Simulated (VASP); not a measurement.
CsRe:

```
Cs Re
1.0
     0.00000    3.42230    3.42230
     3.42230    0.00000    3.42230
     3.42230    3.42230    0.00000
Cs Re
1 1
Direct
  0.25000 0.25000 0.25000
  0.50000 0.50000 0.50000
```

The cell was built by a generator and needn't be a form met in nature.

Base run:

| Quantity | Value |
| --- | --- |
| Program | VASP 6.6.1 |
| Functional | BLYP |
| Potentials or basis | VASP PAW PBE potentials, release 64 (Cs_sv, Re) |
| Cutoff | 520 eV |
| k mesh | 7 × 7 × 7 |
| Occupations | fermi-dirac, width 0.05 eV |
| Spin | no spin polarisation |

Its results: pressure 2.2 GPa.

Q: After a change of settings the same cell gave: pressure 0.1 GPa. Which change was it?
A. functional from BLYP to TPSS
B. functional from BLYP to revPBE
C. functional from BLYP to AM05
D. functional from BLYP to PBE; cutoff from 520 eV to 600 eV; further incar settings from ALGO = Normal; EDIFF = 1e-07; NBANDS = 15 to ALGO = Fast; EDIFF = 1e-07; NBANDS = 15

A: B.

Caveats: the PAW data sets were made with another functional, which shifts forces and pressure a little.

Not every run made on this cell is shown here.

Time and hardware: 13 timed runs behind this (inputs of 2 atoms) needed 68 s to 6.7 min of wall time each (median 96 s), on one MPI rank of Intel Xeon Platinum 8259CL (Skylake/Cascade Lake) or Intel Xeon Platinum 8488C (Sapphire Rapids). The hosts were shared with other jobs.
